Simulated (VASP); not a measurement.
CdAu:

```
Au Cd
1.0
     3.85858    0.00000    0.00000
     0.00000    3.85858    0.00000
     0.00000    0.00000   12.17892
Au Cd
4 4
Direct
  0.00000 0.00000 0.00000
  0.50000 0.00000 0.50000
  0.50000 0.50000 0.00000
  0.00000 0.50000 0.50000
  0.25000 0.25000 0.15300
  0.25000 0.25000 0.65300
  0.75000 0.75000 0.34700
  0.75000 0.75000 0.84700
```

The cell was built by a generator and needn't be a form met in nature.

* Program: VASP 6.6.1
* Task: relaxation of cell and atoms
* Functional: PBEsol
* Dispersion: D3(BJ)
* Potentials or basis: VASP PAW PBE potentials, release 64 (Au, Cd)
* Cutoff: 600 eV
* k mesh: 5 × 5 × 2
* Occupations: methfessel-paxton, width 0.15 eV
* Spin: no spin polarisation

At the start: pressure 22.2 GPa; volume 22.67 Å³/atom.

Problem. Where does the relaxation end?

Solution. Over 32 steps the energy falls by 1002.2 meV/atom and the volume is 20.37 Å³/atom (-10.1 %); space group P4_2/ncm (No. 138, to 0.05 Å).

Step by step:
```tsv
step	energy change (eV)	largest force (eV/Å)	pressure (GPa)	volume (Å³)
1	0.0000	9.1223	22.23	181.33
2	-2.0416	0.3177	-10.41	271.54
3	-5.7146	0.3552	-9.06	217.32
4	-5.8372	0.5975	-8.30	213.70
5	-5.9155	1.2299	-6.14	206.73
6	-5.9204	1.0903	-6.65	208.03
7	-7.0151	0.9362	-1.04	185.20
8	-7.0327	0.9210	0.02	182.53
9	-7.2447	0.7736	-0.08	179.92
10	-7.6793	0.3179	0.43	172.02
11	-7.8501	0.2563	5.33	155.98
12	-7.9786	0.1992	1.69	159.08
13	-7.9988	0.1463	-0.79	161.51
14	-7.9999	0.1559	-0.34	161.04
15	-8.0056	0.1051	-0.12	160.63
16	-8.0084	0.0382	0.16	160.12
17	-8.0084	0.0329	0.19	160.08
18	-8.0087	0.0295	0.02	160.33
19	-8.0087	0.0283	-0.04	160.43
20	-8.0089	0.0283	-0.04	160.46
21	-8.0095	0.0274	-0.03	160.56
22	-8.0104	0.0267	-0.03	160.75
23	-8.0120	0.0248	-0.01	161.13
24	-8.0152	0.0138	0.06	161.88
25	-8.0139	0.0741	0.25	163.33
26	-8.0167	0.0082	0.12	162.33
27	-8.0171	0.0281	0.17	162.71
28	-8.0171	0.0125	-0.08	163.30
29	-8.0173	0.0194	0.02	163.02
30	-8.0173	0.0204	0.04	163.00
31	-8.0173	0.0131	0.04	162.98
32	-8.0174	0.0019	0.01	162.95
```

Final structure:
```xyz
8
Lattice="3.7732 0.0000 0.0000 0.0000 3.7732 0.0000 0.0000 0.0000 11.4457" Properties=species:S:1:pos:R:3 pbc="T T T"
Au    0.0000    0.0000    0.0000
Au    1.8866    0.0000    5.7228
Au    1.8866    1.8866    0.0000
Au    0.0000    1.8866    5.7228
Cd    0.9433    0.9433    2.4065
Cd    0.9433    0.9433    8.1294
Cd    2.8299    2.8299    3.3163
Cd    2.8299    2.8299    9.0391
```

Caveat: the PAW data sets were made with another functional, which shifts forces and pressure a little; pairwise dispersion overbinds metals, which lowers pressure and volume.

Time and hardware: the PBEsol+D3(BJ) cell relaxation behind this (8 atoms in its input) took 71 min on one MPI rank of AMD EPYC 7571. Command: `mpirun -np 1 vasp_std > vasp.out`. The host was shared with other jobs, which can slow a run.
